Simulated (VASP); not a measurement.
# CuI: G0W0 on PBE

CuI, P-3m1 (no. 164), 4 atoms in the cell. PBE, GW; PAW potentials I_GW, Cu_GW (PBE set).

GW scheme: G0W0; Iterations: 1; Orbital cutoff (eV): 500; Response cutoff (eV): 150; Empty bands, in units of the plane waves under the response cutoff: 0.8; Frequency points: 64.

## Input

INCAR.step1:
```
SYSTEM = CuI
  ALGO = Normal
  EDIFF = 1E-8
  ENCUT = 500
  GGA = PE
  ISMEAR = 0
  LASPH = .True.
  LCHARG = .False.
  LREAL = .False.
  LWAVE = .True.
  NELM = 150
  PREC = Accurate
  SIGMA = 0.05
```

INCAR.step2, as INCAR.step1 but for:
```
- ALGO = Normal
- NELM = 150
+ ALGO = Exact
+ ISTART = 1
+ LOPTICS = .True.
+ NBANDS = 384
+ NELM = 1
```

INCAR.step3:
```
SYSTEM = CuI
  ALGO = EVGW0
  ENCUT = 500
  ENCUTGW = 150
  GGA = PE
  ISMEAR = 0
  ISTART = 1
  LASPH = .True.
  LCHARG = .False.
  LREAL = .False.
  LWAVE = .False.
  NBANDS = 384
  NBANDSGW = 22
  NELMGW = 1
  NOMEGA = 64
  OMEGAMAX = 20
  PREC = Accurate
  PRECFOCK = Low
  SIGMA = 0.05
```

KPOINTS:
```
k-points
0
Gamma
  4 4 2
```

POSCAR:
```
CuI
1.0
    4.1286179350      0.0000000000      0.0000000000
   -2.0643089675      3.5754880142      0.0000000000
    0.0000000000      0.0000000000      7.4781060413
I Cu
2 2
Direct
    0.6666666667      0.3333333333      0.2452517500
    0.3333333333      0.6666666667      0.7547482500
    0.3333333333      0.6666666667      0.4100475600
    0.6666666667      0.3333333333      0.5899524400
```

Commands (each step's output is kept before the next begins):
```
cat potpaw_PBE.64/I_GW/POTCAR potpaw_PBE.64/Cu_GW/POTCAR > POTCAR
cp INCAR.step1 INCAR
mpirun -np 4 vasp_std > vasp.out
cp INCAR.step2 INCAR
mpirun -np 4 vasp_std > vasp.out
cp INCAR.step3 INCAR
mpirun -np 4 vasp_std > vasp.out
```

## Result

- Quasiparticle gap on the mesh (eV): 2.77
- Gap of the starting point on the mesh (eV): 1.66
- Quasiparticle gap at the zone centre (eV): 2.77
- Starting gap at the zone centre (eV): 1.66
- Correction of the gap between the band edges on the mesh (eV): 1.11
- Shift of the valence top (eV): -0.81
- Shift of the conduction bottom (eV): 0.30
- Z of the valence top at the zone centre: 0.73

Levels near the gap:

| k point | band | start (eV) | quasiparticle (eV) |
|---|---|---|---|
| 0 0 0 | 15 | 3.36 | 2.55 |
| 0 0 0 | 16 | 3.36 | 2.55 |
| 0 0 0 | 17 | 3.72 | 2.91 |
| 0 0 0 | 18 | 3.72 | 2.91 |
| 0 0 0 | 19 | 5.38 | 5.68 |
| 0 0 0 | 20 | 6.70 | 7.10 |
| 0 0 0 | 21 | 8.47 | 8.73 |
| 0 0 0 | 22 | 9.44 | 9.75 |

Limits: this is another structure than the stable one of the compound; spin-orbit coupling is left out, which can change the gap by several tenths of an eV or more with I.

VASP 6.6.1 took 254 s on 4 cores (Intel Xeon 6975P-C (Granite Rapids)), a shared host.
